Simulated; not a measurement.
Input

```yaml
crystal:
  lattice:
    - [6.0759312855, 0.0, 0.0]
    - [0.0, 6.0759312855, 0.0]
    - [0.0, 0.0, 6.0759312855]
  atoms:
    - { symbol: Sb, position: [0.0, 0.0, 0.0] }
    - { symbol: Sb, position: [0.5, 0.5, 0.5] }
    - { symbol: Sb, position: [0.25, 0.0, 0.5] }
    - { symbol: Sb, position: [0.75, 0.0, 0.5] }
    - { symbol: Sb, position: [0.5, 0.25, 1.0] }
    - { symbol: Sb, position: [0.5, 0.75, 1.0] }
    - { symbol: Sb, position: [1.0, 0.5, 0.25] }
    - { symbol: Sb, position: [0.0, 0.5, 0.75] }
hamiltonian:
  xc: pbe
  pseudopotentials:
    kind: paw
    paw:
      Sb: "pseudopotentials/Sb.paw"
basis:
  ecutwfc: 420
  fft_grid_basis: typed
kpoints:
  mp_grid: { grid: [6, 6, 6], shift: [0, 0, 0] }
magnetization:
  spin_polarized: false
scf:
  occupations: { method: fermi_dirac, width: 0.1 }
```

and its output:

```
Engine: dft, x86_64-unknown-linux-gnu
Pseudopotentials: kind: paw
Pseudopotential: Sb, paw, valence charge 15, recommended cutoff 420 eV (normal) 
Functional definition: PBE
  parameter kappa = 0.804
  parameter beta = 0.06672455060314922
  exchange = pbe_x(kappa = kappa, mu = beta*pi^2/3)
  correlation = pbe_c(beta = beta)
Crystal: 8 atoms, lattice volume = 224.305 Å³
Basis set: ecut = 420 eV, 4385 PW (Γ)
Bands: 68, of which v1, the nominal top of the filled ones, is band 60 counted from 1 (59 counted from 0)
Symmetry: 48 space group operations
Space group: Pm-3n (ITA 223), of the structure as read, at distance tolerance 6.1e-5 Å
k-points: 20 of 216
Non-local potential: Sb, projectors of the file, l = 0: 2, l = 1: 2, l = 2: 2, l = 3: 2
PAW form: soft (Blöchl's): semilocal exchange-correlation on the pseudo side does not see the compensation charge
PAW one-centre angular grid: Sb, 590 points (default); XC on 64 Gauss nodes
Initial density: superposition of atomic densities (neutral atoms: chi_scale 0, normalization atom), corrected by the library's trained network
Initial wavefunctions: pseudopotential atomic-orbital guess
Functional: x = pbe(κ = 0.804, μ = 0.2195149727645171), c = pbe(β = 0.06672455060314922)
SCF iter   1: F=—  HF=-51872.937765 eV  |F-HF|=—  |Δ(HF+E_count)|=         —  Δρ=1.32e-3  dr2=2.94e-3  ethr=1.77e-3  ⟨swp⟩=10.0  Hψ=12165  notcnv=0  defer=19
automatic band count: the SCF goes on with 76 bands, as 68 were too few: the levels above may hold too much charge
SCF iter   2: F=—  HF=-51872.934516 eV  |F-HF|=—  |Δ(HF+E_count)|=   3.25e-3  Δρ=8.51e-4  dr2=1.31e-3  ethr=2.45e-6  ⟨swp⟩=2.5  Hψ=2985  notcnv=0  defer=24
SCF iter   3: F=—  HF=-51872.934531 eV  |F-HF|=—  |Δ(HF+E_count)|=   1.47e-5  Δρ=4.91e-4  dr2=4.80e-4  ethr=1.10e-6  ⟨swp⟩=2.0  Hψ=2687  notcnv=0  defer=24
SCF iter   4: F=—  HF=-51872.934613 eV  |F-HF|=—  |Δ(HF+E_count)|=   8.30e-5  Δρ=1.43e-4  dr2=2.23e-5  ethr=4.00e-7  ⟨swp⟩=2.0  Hψ=2664  notcnv=0  defer=24
SCF iter   5: F=—  HF=-51872.934568 eV  |F-HF|=—  |Δ(HF+E_count)|=   4.52e-5  Δρ=4.03e-5  dr2=1.98e-6  ethr=1.86e-8  ⟨swp⟩=2.0  Hψ=2676  notcnv=0  defer=24
SCF iter   6: F=-51872.934567 eV  HF=-51872.934567 eV  |F-HF|=6.16e-8  |Δ(HF+E_count)|=   1.11e-6  Δρ=6.28e-6  dr2=7.12e-8  ethr=8.33e-11  ⟨swp⟩=1.3  Hψ=4322  notcnv=0
SCF 1 converged in 6 iterations: F = -51872.934567 eV  dr2 = 7.12e-8
SCF converged after 6 iterations
Free energy (F): -51872.934567 eV
Harris-Foulkes:  -51872.934567 eV  (|F-HF|=6.16e-8)
Internal energy: -51872.727195 eV  (E = F + TS)
E sigma→0 (E₀):  -51872.830881 eV
Entropy (-TS):   -0.207372 eV (-25.921 meV/atom)
Fermi energy:    11.070776 eV
--- Per-component energies (eV) ---
  E_band       = -1228.139811
  E_kinetic    = 1649.129695
  E_local      = -11777.926552  (includes V_loc(G=0)·N_el)
  E_nonlocal   = 2890.894386
  E_hartree    = 5359.339952
  E_xc         = -1106.367263
  E_vxc        = -768.136166  (∫ρ·V_xc dr)
  E_paw        = -36594.619947  (= ΣΔE_a)
  E_vpaw       = -3940.754914  (= ΣTr[D̂ρ^β])
  E_aug_tail   = -0.000012  (compensation charges beyond the density's cutoff)
  E_ewald      = -12293.177456
  E_smearing   = -0.207372  (= −TS)
  E_closure    = 0.000000  (closes the sum)
  Σ components = -51872.934567   (vs F -51872.934567, Δ=0.00e0)
```

Time and hardware: the run behind this (8 atoms in its input) took 15 s of wall time on 2 threads (processor not recorded). The program was a development build.
